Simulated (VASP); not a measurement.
# NaI: training a machine-learned force field on the fly

NaI, Fm-3m (no. 225), 32 atoms in the cell. PBE, on-the-fly training of a machine-learned force field; PAW potentials I, Na (PBE set).

Ensemble: NpT.

## Input

INCAR.step1:
```
SYSTEM = NaI
GGA = PE
PREC = Normal
ENCUT = 260
EDIFF = 1E-5
NELM = 60
ALGO = Normal
LREAL = Auto
LASPH = .True.
ISMEAR = 0
SIGMA = 0.05
ISYM = 0
LWAVE = .False.
LCHARG = .False.
IBRION = 0
NSW = 3000
POTIM = 2.0
TEBEG = 224
TEEND = 971
MDALGO = 3
ISIF = 3
LANGEVIN_GAMMA = 10 10
LANGEVIN_GAMMA_L = 10
PMASS = 100
RANDOM_SEED = 610453 0 0
ML_LMLFF = .True.
ML_MODE = train
KPAR = 4
NCORE = 2
```

INCAR.step2, as INCAR.step1 but for:
```
- NSW = 3000
- TEBEG = 224
- TEEND = 971
+ NSW = 1500
+ TEBEG = 1774
+ TEEND = 1774
```

INCAR.step3, as INCAR.step2 but for:
```
- NSW = 1500
- TEEND = 1774
+ NSW = 3000
+ TEEND = 887
```

INCAR.step4:
```
SYSTEM = NaI
GGA = PE
PREC = Normal
ENCUT = 260
EDIFF = 1E-5
NELM = 60
ALGO = Normal
LREAL = Auto
LASPH = .True.
ISMEAR = 0
SIGMA = 0.05
ISYM = 0
LWAVE = .False.
LCHARG = .False.
ML_LMLFF = .True.
ML_MODE = refit
KPAR = 4
NCORE = 2
```

KPOINTS:
```
k-points
0
Monkhorst-Pack
  2 2 2
```

ICONST:
```
LA 1 2 0
LA 1 3 0
LA 2 3 0
LR 1 0
LR 2 0
LR 3 0
S 1 0 0 0 0 0 0
S 0 1 0 0 0 0 0
S 0 0 1 0 0 0 0
S 0 0 0 1 -1 0 0
S 0 0 0 2 0 -1 0
```

POSCAR.step1:
```
NaI
1.0
    0.0000000000      6.4728000000      6.4728000000
    6.4728000000      0.0000000000      6.4728000000
   12.9456000000     12.9456000000      0.0000000000
I Na
16 16
Direct
    0.2500000000      0.2500000000      0.1250000000
    0.2500000000      0.2500000000      0.3750000000
    0.2500000000      0.2500000000      0.6250000000
    0.2500000000      0.2500000000      0.8750000000
    0.2500000000      0.7500000000      0.1250000000
    0.2500000000      0.7500000000      0.3750000000
    0.2500000000      0.7500000000      0.6250000000
    0.2500000000      0.7500000000      0.8750000000
    0.7500000000      0.2500000000      0.1250000000
    0.7500000000      0.2500000000      0.3750000000
    0.7500000000      0.2500000000      0.6250000000
    0.7500000000      0.2500000000      0.8750000000
    0.7500000000      0.7500000000      0.1250000000
    0.7500000000      0.7500000000      0.3750000000
    0.7500000000      0.7500000000      0.6250000000
    0.7500000000      0.7500000000      0.8750000000
    0.0000000000      0.0000000000      0.0000000000
    0.0000000000      0.0000000000      0.2500000000
    0.0000000000      0.0000000000      0.5000000000
    0.0000000000      0.0000000000      0.7500000000
    0.0000000000      0.5000000000      0.0000000000
    0.0000000000      0.5000000000      0.2500000000
    0.0000000000      0.5000000000      0.5000000000
    0.0000000000      0.5000000000      0.7500000000
    0.5000000000      0.0000000000      0.0000000000
    0.5000000000      0.0000000000      0.2500000000
    0.5000000000      0.0000000000      0.5000000000
    0.5000000000      0.0000000000      0.7500000000
    0.5000000000      0.5000000000      0.0000000000
    0.5000000000      0.5000000000      0.2500000000
    0.5000000000      0.5000000000      0.5000000000
    0.5000000000      0.5000000000      0.7500000000
```

Commands (each step's output is kept before the next begins):
```
cat potpaw_PBE.64/I/POTCAR potpaw_PBE.64/Na/POTCAR > POTCAR
cp INCAR.step1 INCAR
cp POSCAR.step1 POSCAR
mpirun -np 8 vasp_std > vasp.out
cp ML_ABN ../ML_AB1
cp ML_ABN ML_AB
cp INCAR.step2 INCAR
mpirun -np 8 vasp_std > vasp.out
cp ML_ABN ../ML_AB1
cp CONTCAR POSCAR
cp ML_ABN ML_AB
cp INCAR.step3 INCAR
mpirun -np 8 vasp_std > vasp.out
cp ML_ABN ../ML_AB1
cp ML_FFN ../ML_FFB
cp ML_ABN ML_AB
cp INCAR.step4 INCAR
mpirun -np 8 vasp_std > vasp.out
cp ML_FFN ../ML_FF
```

## Result

- Force error on the training data (eV/Å): 0.0164
- Energy error on the training data (eV/atom): 0.00201
- Steps with first-principles forces: 348
- Steps in all: 2807

Stages of the training:

| From (K) | To (K) | Steps | With first-principles forces | Force error (eV/Å) |
|---|---|---|---|---|
| 224 | 971 | 1505 | 148 | 0.0062 |
| 1774 | 1774 | 1032 | 155 | 0.0149 |
| 1774 | 887 | 270 | 45 | 0.0171 |

ICONST holds the cell's shape from the second stage on; the first runs without it.

Its time limit ended the stage from 224 to 971 K at step 1505 of 3000, near 599 K.

Its time limit ended the stage from 1774 to 1774 K at step 1032 of 1500, near 1774 K.

Its time limit ended the stage from 1774 to 887 K at step 270 of 3000, near 1694 K.

The force field was trained in 2807 steps, 348 of them with a first-principles calculation.

VASP 6.6.1 took 13656 s on 8 cores (Intel Xeon Platinum 8488C (Sapphire Rapids)), a shared host.
